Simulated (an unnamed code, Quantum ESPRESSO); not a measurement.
# 2H-MoS2, 1 layer: capacitance across a vacuum gap, part 3 of 5

Aim: potential against charge for 2H-MoS2, 1 layer facing a metal electrode, and the capacitance that follows.

Quantum ESPRESSO 7.5; plane-wave DFT, LDA, GBRV ultrasoft pseudopotentials; geometry by the unnamed code with PAW datasets.

So far. Step 3 (SCF with pw.x: charge -0.0263 e): Gauss's law asks for a slope of 180.95 q/A = -0.542 eV/Å in the gap; the run gives -0.542. Step 4 (Self-consistent run: charge -0.0131 e): The electrode's potential over the Fermi level goes from 1.215 to 2.901 eV, the far face's from 4.485 to 4.534 eV.

**5. Ground state**

q2.in

```
&control
  prefix = 'q2'
  outdir = './out'
  pseudo_dir = './pseudo'
  calculation = 'scf'
  tprnfor = .true.
/
&system
  ibrav = 0
  nat = 3
  ntyp = 2
  ecutwfc = 40
  ecutrho = 200
  occupations = 'smearing'
  smearing = 'fd'
  degauss = 0.004
  assume_isolated = 'esm'
  esm_bc = 'bc3'
  tot_charge = 0.0
/
&electrons
  conv_thr = 1e-08
  mixing_beta = 0.4
  electron_maxstep = 120
  mixing_mode = 'local-TF'
  startingpot = 'file'
/
ATOMIC_SPECIES
  S   32.0600  s_lda_v1.4.uspp.F.UPF
  Mo  95.9500  mo_lda_v1.uspp.F.UPF
CELL_PARAMETERS angstrom
  3.18480936578255 -0.00000000000000 0.00000000000000
  -1.59240468289127 2.75812581697829 0.00000000000000
  0.00000000000000 0.00000000000000 19.26259773800000
ATOMIC_POSITIONS crystal
  S   0.333333333333 0.666666666667 -0.029226300709
  Mo  0.000000000000 -0.000000000000 0.051914096322
  S   0.333333333333 0.666666666667 0.133054456558
K_POINTS automatic
  36 36 1 0 0 0
```

Command:

```bash
> cp -r out/q1.save out/q2.save
> OMP_NUM_THREADS=1 mpirun -n 4 pw.x -nk 4 -in q2.in > q2.out
```

The log of the run:

```text
[banner, memory and clock lines left out]
Program PWSCF v.7.5 starts
[...]
Message from routine setup:
[...]
number of electrons       =        26.00
     number of Kohn-Sham states=           17
     kinetic-energy cutoff     =      40.0000  Ry
     charge density cutoff     =     200.0000  Ry
[...]
number of k points=   127  Fermi-Dirac smearing, width (Ry)=  0.0040
[...]
Dense  grid:    54709 G-vectors     FFT dimensions: (  27,  27, 180)
[...]
The initial density is read from file :
[...]
negative rho (up, down):  2.832E-03 0.000E+00
     Starting wfcs are   21 randomized atomic wfcs
[...]
negative rho (up, down):  2.663E-03 0.000E+00
[...]
estimated scf accuracy    <       0.01309421 Ry
[...]
negative rho (up, down):  2.454E-03 0.000E+00
[...]
estimated scf accuracy    <       0.00713022 Ry
[...]
negative rho (up, down):  2.412E-03 0.000E+00
[...]
estimated scf accuracy    <       0.00071646 Ry
[...]
negative rho (up, down):  2.374E-03 0.000E+00
[...]
estimated scf accuracy    <       0.00033014 Ry
[...]
negative rho (up, down):  2.271E-03 0.000E+00
[...]
estimated scf accuracy    <       0.00030167 Ry
[...]
negative rho (up, down):  2.280E-03 0.000E+00
[...]
estimated scf accuracy    <       0.00002127 Ry
[...]
negative rho (up, down):  2.290E-03 0.000E+00
[...]
estimated scf accuracy    <       0.00002559 Ry
[...]
negative rho (up, down):  2.417E-03 0.000E+00
[...]
estimated scf accuracy    <       0.00001485 Ry
[...]
negative rho (up, down):  2.438E-03 0.000E+00
[...]
estimated scf accuracy    <       0.00001657 Ry
[...]
negative rho (up, down):  2.615E-03 0.000E+00
[...]
estimated scf accuracy    <       0.00001031 Ry
[...]
negative rho (up, down):  2.585E-03 0.000E+00
[...]
estimated scf accuracy    <       0.00000332 Ry
[...]
negative rho (up, down):  2.620E-03 0.000E+00
[...]
estimated scf accuracy    <       0.00000114 Ry
[...]
negative rho (up, down):  2.739E-03 0.000E+00
[...]
estimated scf accuracy    <       0.00000061 Ry
[...]
negative rho (up, down):  2.826E-03 0.000E+00
[...]
estimated scf accuracy    <       0.00000026 Ry
[...]
negative rho (up, down):  2.835E-03 0.000E+00
[...]
estimated scf accuracy    <       0.00000027 Ry
[...]
negative rho (up, down):  2.835E-03 0.000E+00
[...]
estimated scf accuracy    <       0.00000008 Ry
[...]
negative rho (up, down):  2.839E-03 0.000E+00
[...]
estimated scf accuracy    <       0.00000007 Ry
[...]
negative rho (up, down):  2.867E-03 0.000E+00
[...]
estimated scf accuracy    <       0.00000006 Ry
[...]
negative rho (up, down):  2.868E-03 0.000E+00
[...]
estimated scf accuracy    <       0.00000022 Ry
[...]
negative rho (up, down):  2.869E-03 0.000E+00
[...]
estimated scf accuracy    <       0.00000020 Ry
[...]
negative rho (up, down):  2.855E-03 0.000E+00
[...]
estimated scf accuracy    <       0.00000051 Ry
[...]
negative rho (up, down):  2.855E-03 0.000E+00
[...]
estimated scf accuracy    <       0.00000057 Ry
[...]
negative rho (up, down):  2.856E-03 0.000E+00
[...]
estimated scf accuracy    <       0.00000067 Ry
[...]
negative rho (up, down):  2.852E-03 0.000E+00
[...]
estimated scf accuracy    <       0.00000124 Ry
[...]
negative rho (up, down):  2.856E-03 0.000E+00
[...]
estimated scf accuracy    <       0.00000020 Ry
[...]
negative rho (up, down):  2.869E-03 0.000E+00
[...]
the Fermi energy is    -5.3253 ev
!    total energy              =    -187.88494291 Ry
     estimated scf accuracy    <          7.6E-09 Ry
     smearing contrib. (-TS)   =      -0.00000000 Ry
     internal energy E=F+TS    =    -187.88494290 Ry
[...]
one-electron contribution =   -8176.81610336 Ry
     hartree contribution      =    4083.85394549 Ry
     xc contribution           =     -36.04537193 Ry
     ewald contribution        =    3941.12258690 Ry
     convergence has been achieved in  26 iterations
     negative rho (up, down):  2.869E-03 0.000E+00
[...]
Total force =     0.033301     Total SCF correction =     0.000258
[...]
```

Read from the output:

```
Fermi energy                                                   : -5.325 eV
vacuum line at the lower end of the cell, over the Fermi level : 5.324 eV
slope of the potential above                                   : 2.73e-5 eV/Å
vacuum line at the upper end of the cell, over the Fermi level : 5.325 eV
```

The run needed 26 iterations to bring the estimated error under 1e-08 Ry.

The electrode's potential over the Fermi level goes from 2.901 to 5.325 eV, the far face's from 4.534 to 5.324 eV. The neutral sheet has a gap, in which the smearing places the Fermi level.

**6. Self-consistent run: charge 0.0131 e**

q3.in, as its differences from the input of step 5:

```diff
@@ -1,3 +1,3 @@
 &control
-  prefix = 'q2'
+  prefix = 'q3'
   outdir = './out'
@@ -18,3 +18,3 @@
   esm_bc = 'bc3'
-  tot_charge = 0.0
+  tot_charge = 0.0131
 /
```

Command:

```bash
> cp -r out/q2.save out/q3.save
> OMP_NUM_THREADS=1 mpirun -n 4 pw.x -nk 4 -in q3.in > q3.out
```

The log of the run:

```text
[banner, memory and clock lines left out]
Program PWSCF v.7.5 starts
[...]
Message from routine setup:
[...]
number of electrons       =        25.99
     number of Kohn-Sham states=           17
     kinetic-energy cutoff     =      40.0000  Ry
     charge density cutoff     =     200.0000  Ry
[...]
number of k points=   127  Fermi-Dirac smearing, width (Ry)=  0.0040
[...]
Dense  grid:    54709 G-vectors     FFT dimensions: (  27,  27, 180)
[...]
The initial density is read from file :
[...]
negative rho (up, down):  2.868E-03 0.000E+00
     Starting wfcs are   21 randomized atomic wfcs
[...]
negative rho (up, down):  2.679E-03 0.000E+00
[...]
estimated scf accuracy    <       0.01351882 Ry
[...]
negative rho (up, down):  2.434E-03 0.000E+00
[...]
estimated scf accuracy    <       0.00723783 Ry
[...]
negative rho (up, down):  2.381E-03 0.000E+00
[...]
estimated scf accuracy    <       0.00074099 Ry
[...]
negative rho (up, down):  2.356E-03 0.000E+00
[...]
estimated scf accuracy    <       0.00032213 Ry
[...]
negative rho (up, down):  2.252E-03 0.000E+00
[...]
estimated scf accuracy    <       0.00031237 Ry
[...]
negative rho (up, down):  2.265E-03 0.000E+00
[...]
estimated scf accuracy    <       0.00002288 Ry
[...]
negative rho (up, down):  2.282E-03 0.000E+00
[...]
estimated scf accuracy    <       0.00002598 Ry
[...]
negative rho (up, down):  2.435E-03 0.000E+00
[...]
estimated scf accuracy    <       0.00001511 Ry
[...]
negative rho (up, down):  2.457E-03 0.000E+00
[...]
estimated scf accuracy    <       0.00001717 Ry
[...]
negative rho (up, down):  2.650E-03 0.000E+00
[...]
estimated scf accuracy    <       0.00001073 Ry
[...]
negative rho (up, down):  2.606E-03 0.000E+00
[...]
estimated scf accuracy    <       0.00000279 Ry
[...]
negative rho (up, down):  2.634E-03 0.000E+00
[...]
estimated scf accuracy    <       0.00000107 Ry
[...]
negative rho (up, down):  2.789E-03 0.000E+00
[...]
estimated scf accuracy    <       0.00000070 Ry
[...]
negative rho (up, down):  2.857E-03 0.000E+00
[...]
estimated scf accuracy    <       0.00000024 Ry
[...]
negative rho (up, down):  2.864E-03 0.000E+00
[...]
estimated scf accuracy    <       0.00000014 Ry
[...]
negative rho (up, down):  2.875E-03 0.000E+00
[...]
estimated scf accuracy    <       0.00000006 Ry
[...]
negative rho (up, down):  2.884E-03 0.000E+00
[...]
estimated scf accuracy    <       0.00000007 Ry
[...]
negative rho (up, down):  2.901E-03 0.000E+00
[...]
estimated scf accuracy    <       0.00000003 Ry
[...]
negative rho (up, down):  2.903E-03 0.000E+00
[...]
the Fermi energy is    -7.7238 ev
!    total energy              =    -187.87834159 Ry
     estimated scf accuracy    <          1.4E-09 Ry
     smearing contrib. (-TS)   =      -0.00019129 Ry
     internal energy E=F+TS    =    -187.87815031 Ry
[...]
one-electron contribution =   -8173.70846623 Ry
     hartree contribution      =    4080.74516903 Ry
     xc contribution           =     -36.03744001 Ry
     ewald contribution        =    3941.12258690 Ry
     convergence has been achieved in  19 iterations
     negative rho (up, down):  2.903E-03 0.000E+00
[...]
Total force =     0.033899     Total SCF correction =     0.000162
[...]
```

This step gave:

```
Fermi energy                                                   : -7.724 eV
vacuum line at the lower end of the cell, over the Fermi level : 6.081 eV
slope of the potential above                                   : 0.2699 eV/Å
vacuum line at the upper end of the cell, over the Fermi level : 7.724 eV
```

The electrode's potential over the Fermi level goes from 5.325 to 7.724 eV, the far face's from 5.324 to 6.081 eV. The neutral sheet has a gap, in which the smearing places the Fermi level.

**7. SCF with pw.x: charge 0.0263 e**

q4.in, as its differences from the input of step 6:

```diff
@@ -1,3 +1,3 @@
 &control
-  prefix = 'q3'
+  prefix = 'q4'
   outdir = './out'
@@ -18,3 +18,3 @@
   esm_bc = 'bc3'
-  tot_charge = 0.0131
+  tot_charge = 0.0263
 /
```

Command:

```bash
> cp -r out/q3.save out/q4.save
> OMP_NUM_THREADS=1 mpirun -n 4 pw.x -nk 4 -in q4.in > q4.out
```

The log of the run:

```text
[banner, memory and clock lines left out]
Program PWSCF v.7.5 starts
[...]
Message from routine setup:
[...]
number of electrons       =        25.97
     number of Kohn-Sham states=           17
     kinetic-energy cutoff     =      40.0000  Ry
     charge density cutoff     =     200.0000  Ry
[...]
number of k points=   127  Fermi-Dirac smearing, width (Ry)=  0.0040
[...]
Dense  grid:    54709 G-vectors     FFT dimensions: (  27,  27, 180)
[...]
The initial density is read from file :
[...]
negative rho (up, down):  2.901E-03 0.000E+00
     Starting wfcs are   21 randomized atomic wfcs
[...]
negative rho (up, down):  2.706E-03 0.000E+00
[...]
estimated scf accuracy    <       0.01388958 Ry
[...]
negative rho (up, down):  2.464E-03 0.000E+00
[...]
estimated scf accuracy    <       0.00735674 Ry
[...]
negative rho (up, down):  2.410E-03 0.000E+00
[...]
estimated scf accuracy    <       0.00073869 Ry
[...]
negative rho (up, down):  2.377E-03 0.000E+00
[...]
estimated scf accuracy    <       0.00031867 Ry
[...]
negative rho (up, down):  2.274E-03 0.000E+00
[...]
estimated scf accuracy    <       0.00033283 Ry
[...]
negative rho (up, down):  2.291E-03 0.000E+00
[...]
estimated scf accuracy    <       0.00002394 Ry
[...]
negative rho (up, down):  2.308E-03 0.000E+00
[...]
estimated scf accuracy    <       0.00002272 Ry
[...]
negative rho (up, down):  2.472E-03 0.000E+00
[...]
estimated scf accuracy    <       0.00001305 Ry
[...]
negative rho (up, down):  2.489E-03 0.000E+00
[...]
estimated scf accuracy    <       0.00001616 Ry
[...]
negative rho (up, down):  2.679E-03 0.000E+00
[...]
estimated scf accuracy    <       0.00000907 Ry
[...]
negative rho (up, down):  2.621E-03 0.000E+00
[...]
estimated scf accuracy    <       0.00000349 Ry
[...]
negative rho (up, down):  2.669E-03 0.000E+00
[...]
estimated scf accuracy    <       0.00000185 Ry
[...]
negative rho (up, down):  2.823E-03 0.000E+00
[...]
estimated scf accuracy    <       0.00000062 Ry
[...]
negative rho (up, down):  2.885E-03 0.000E+00
[...]
estimated scf accuracy    <       0.00000025 Ry
[...]
negative rho (up, down):  2.915E-03 0.000E+00
[...]
estimated scf accuracy    <       0.00000009 Ry
[...]
negative rho (up, down):  2.917E-03 0.000E+00
[...]
estimated scf accuracy    <       0.00000004 Ry
[...]
negative rho (up, down):  2.922E-03 0.000E+00
[...]
estimated scf accuracy    <       0.00000001 Ry
[...]
negative rho (up, down):  2.932E-03 0.000E+00
[...]
the Fermi energy is    -9.4087 ev
!    total energy              =    -187.87002638 Ry
     estimated scf accuracy    <          9.9E-09 Ry
     smearing contrib. (-TS)   =      -0.00030711 Ry
     internal energy E=F+TS    =    -187.86971927 Ry
[...]
one-electron contribution =   -8170.55961059 Ry
     hartree contribution      =    4077.59653667 Ry
     xc contribution           =     -36.02923225 Ry
     ewald contribution        =    3941.12258690 Ry
     convergence has been achieved in  18 iterations
     negative rho (up, down):  2.932E-03 0.000E+00
[...]
Total force =     0.034365     Total SCF correction =     0.000235
[...]
```

Read from the output:

| Property | Result |
| --- | --- |
| Fermi energy | -9.409 eV |
| vacuum line at the lower end of the cell, over the Fermi level | 6.105 eV |
| slope of the potential above | 0.5418 eV/Å |
| vacuum line at the upper end of the cell, over the Fermi level | 9.409 eV |

The electrode's potential over the Fermi level goes from 7.724 to 9.409 eV, the far face's from 6.081 to 6.105 eV.

**8. Ground state: charge 0.0525 e**

q5.in, as its differences from the input of step 7:

```diff
@@ -1,3 +1,3 @@
 &control
-  prefix = 'q4'
+  prefix = 'q5'
   outdir = './out'
@@ -18,3 +18,3 @@
   esm_bc = 'bc3'
-  tot_charge = 0.0263
+  tot_charge = 0.0525
 /
```

Command:

```bash
> cp -r out/q4.save out/q5.save
> OMP_NUM_THREADS=1 mpirun -n 4 pw.x -nk 4 -in q5.in > q5.out
```

The log of the run:

```text
[banner, memory and clock lines left out]
Program PWSCF v.7.5 starts
[...]
Message from routine setup:
[...]
number of electrons       =        25.95
     number of Kohn-Sham states=           17
     kinetic-energy cutoff     =      40.0000  Ry
     charge density cutoff     =     200.0000  Ry
[...]
number of k points=   127  Fermi-Dirac smearing, width (Ry)=  0.0040
[...]
Dense  grid:    54709 G-vectors     FFT dimensions: (  27,  27, 180)
[...]
The initial density is read from file :
[...]
negative rho (up, down):  2.929E-03 0.000E+00
     Starting wfcs are   21 randomized atomic wfcs
[...]
negative rho (up, down):  2.597E-03 0.000E+00
[...]
estimated scf accuracy    <       0.05838915 Ry
[...]
negative rho (up, down):  2.517E-03 0.000E+00
[...]
estimated scf accuracy    <       0.02952411 Ry
[...]
negative rho (up, down):  2.670E-03 0.000E+00
[...]
estimated scf accuracy    <       0.00312537 Ry
[...]
negative rho (up, down):  2.298E-03 0.000E+00
[...]
estimated scf accuracy    <       0.00111531 Ry
[...]
negative rho (up, down):  2.109E-03 0.000E+00
[...]
estimated scf accuracy    <       0.00085088 Ry
[...]
negative rho (up, down):  1.961E-03 0.000E+00
[...]
estimated scf accuracy    <       0.00010080 Ry
[...]
negative rho (up, down):  1.952E-03 0.000E+00
[...]
estimated scf accuracy    <       0.00005444 Ry
[...]
negative rho (up, down):  2.205E-03 0.000E+00
[...]
estimated scf accuracy    <       0.00003591 Ry
[...]
negative rho (up, down):  2.205E-03 0.000E+00
[...]
estimated scf accuracy    <       0.00005768 Ry
[...]
negative rho (up, down):  2.208E-03 0.000E+00
[...]
estimated scf accuracy    <       0.00005728 Ry
[...]
negative rho (up, down):  2.503E-03 0.000E+00
[...]
estimated scf accuracy    <       0.00005780 Ry
[...]
negative rho (up, down):  2.518E-03 0.000E+00
[...]
estimated scf accuracy    <       0.00001081 Ry
[...]
negative rho (up, down):  2.447E-03 0.000E+00
[...]
estimated scf accuracy    <       0.00000882 Ry
[...]
negative rho (up, down):  2.637E-03 0.000E+00
[...]
estimated scf accuracy    <       0.00000382 Ry
[...]
negative rho (up, down):  2.784E-03 0.000E+00
[...]
estimated scf accuracy    <       0.00000225 Ry
[...]
negative rho (up, down):  2.830E-03 0.000E+00
[...]
estimated scf accuracy    <       0.00000095 Ry
[...]
negative rho (up, down):  2.855E-03 0.000E+00
[...]
estimated scf accuracy    <       0.00000079 Ry
[...]
negative rho (up, down):  2.962E-03 0.000E+00
[...]
estimated scf accuracy    <       0.00000019 Ry
[...]
negative rho (up, down):  2.956E-03 0.000E+00
[...]
estimated scf accuracy    <       0.00000007 Ry
[...]
negative rho (up, down):  2.967E-03 0.000E+00
[...]
estimated scf accuracy    <       0.00000002 Ry
[...]
negative rho (up, down):  2.979E-03 0.000E+00
[...]
estimated scf accuracy    <       0.00000001 Ry
[...]
negative rho (up, down):  2.982E-03 0.000E+00
[...]
the Fermi energy is   -12.7359 ev
!    total energy              =    -187.84869905 Ry
     estimated scf accuracy    <          6.6E-09 Ry
     smearing contrib. (-TS)   =      -0.00045618 Ry
     internal energy E=F+TS    =    -187.84824287 Ry
[...]
one-electron contribution =   -8164.28072086 Ry
     hartree contribution      =    4071.32251349 Ry
     xc contribution           =     -36.01262239 Ry
     ewald contribution        =    3941.12258690 Ry
     convergence has been achieved in  22 iterations
     negative rho (up, down):  2.982E-03 0.000E+00
[...]
Total force =     0.034996     Total SCF correction =     0.000145
[...]
```

Read from the output:

- Fermi energy: -12.74 eV
- vacuum line at the lower end of the cell, over the Fermi level: 6.120 eV
- slope of the potential above: 1.082 eV/Å
- vacuum line at the upper end of the cell, over the Fermi level: 12.74 eV

The electrode's potential over the Fermi level goes from 9.409 to 12.736 eV, the far face's from 6.105 to 6.120 eV.

Gauss's law asks for a slope of 180.95 q/A = 1.081 eV/Å in the gap; the run gives 1.082.

Each curve counts from the Fermi level of its own run.

The potential energy (potential at -0.0263 e) oscillates, so the rows of the table below give means over windows of 1 Å about each position, cut where the curve ends. Its maxima inside the range that stand out by 2 % of the span (Å: eV): 0.1: -7.06, 1.9: -7.20, 4.4: 3.85. Its minima: -0.5: -15.0, 1.0: -28.2, 2.6: -15.0.

The runs together. Potential energy against z; means over each step:

```
z (Å)  potential at -0.0263 e (eV)  potential at -0.0131 e (eV)  potential at 0 e (eV)  potential at 0.0131 e (eV)  potential at 0.0263 e (eV)  potential at 0.0525 e (eV)
   -9                         4.49                         4.53                   5.32                        6.08                        6.10                        6.12
   -8                         4.49                         4.53                   5.32                        6.08                        6.10                        6.12
   -7                         4.49                         4.53                   5.32                        6.08                        6.10                        6.12
   -6                         4.49                         4.53                   5.32                        6.08                        6.10                        6.12
   -5                         4.49                         4.53                   5.32                        6.08                        6.10                        6.12
   -4                         4.48                         4.53                   5.32                        6.08                        6.10                        6.12
   -3                         4.45                         4.50                   5.29                        6.04                        6.07                        6.08
   -2                         3.66                         3.71                   4.49                        5.25                        5.28                        5.30
   -1                        -7.13                        -7.08                  -6.29                       -5.53                       -5.50                       -5.48
    0                        -10.6                        -10.5                  -9.73                       -8.97                       -8.94                       -8.91
    1                        -23.0                        -23.0                  -22.2                       -21.4                       -21.4                       -21.3
    2                        -10.6                        -10.5                  -9.70                       -8.93                       -8.89                       -8.84
    3                        -7.20                        -7.11                  -6.29                       -5.49                       -5.42                       -5.32
    4                         3.33                         3.54                   4.49                        5.41                        5.60                        5.95
    5                         3.67                         4.11                   5.29                        6.44                        6.87                        7.71
    6                         3.18                         3.88                   5.32                        6.74                        7.44                        8.81
    7                         2.64                         3.61                   5.33                        7.01                        7.98                        9.89
    8                         2.10                         3.34                   5.33                        7.28                        8.53                        11.0
    9                         1.56                         3.07                   5.33                        7.55                        9.07                        12.1
```

(Part 3 of 5 ends here.)

[Logs are printed without paths, hosts, clocks, repeated set-up lines and the standing remarks that a program may print on its own settings, such as how far it seeks lower states.]

[Hosts, paths, dates, database ids (printed as entryN), source tags and the programs' standing remarks are cut or masked in the printed files.]

[Maps of the electrostatic potential energy from the unnamed code leave out the sawtooth potential of an applied field or a dipole correction, so their vacuum need not be flat; planar profiles and work functions include it.]
